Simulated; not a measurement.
**Computed properties of WN2**

```
W N
1.0
     0.00000    2.46476    2.46476
     2.46476    0.00000    2.46476
     2.46476    2.46476    0.00000
W N
1 2
Direct
  0.00000 0.00000 0.00000
  0.25000 0.25000 0.25000
  0.75000 0.75000 0.75000
```

Atom numbers follow the list: W1, N2, N3.

The cell was built from the fluorite type and relaxed in the same program, and has space group Fm-3m; it needn't be a known or the stable phase.

No spin–orbit coupling, which matters for the heavy atoms here.

Levels of theory: DFT, PBE, all-electron LAPW, scalar-relativistic; DFT, PBE, PAW with the program's default frozen-core files, scalar-relativistic.

For LAPW: a Γ-centred 12×12×12 k mesh, Fermi–Dirac smearing of 0.05 eV, basis error target 1 meV/atom, no spin polarisation. PAW takes a cutoff of 420 eV at this cell. The runs share mesh, smearing and spin set-up. Values come from LAPW unless marked.

* Pressure at this cell: 1.8 kbar
* Band gap: none: bands cross the Fermi level, a metal
* Density of states at the Fermi level (0.2 eV bin): 2.66 states/eV per cell
* Löwdin charges (with 0.10 e of the cell spilling out of the atomic basis, so their sizes and signs hang on that basis): W1 1.54, N2 -0.72 e
* Bader charges (from the PAW run): W1 +2.53, N2 -1.26 e
* Volume per atom: 9.98 Å³

Cost: of two timed runs behind this (inputs of 3 atoms), the shorter needed 25 s of wall time and the longer 33 s, on one thread (processor not recorded). Launch command: `dft run input.yaml --threads 1 --pin off --max-ram 3072MiB --backend cpu --events-out ev --progress --plain --runs-dir out`. The program was a development build.
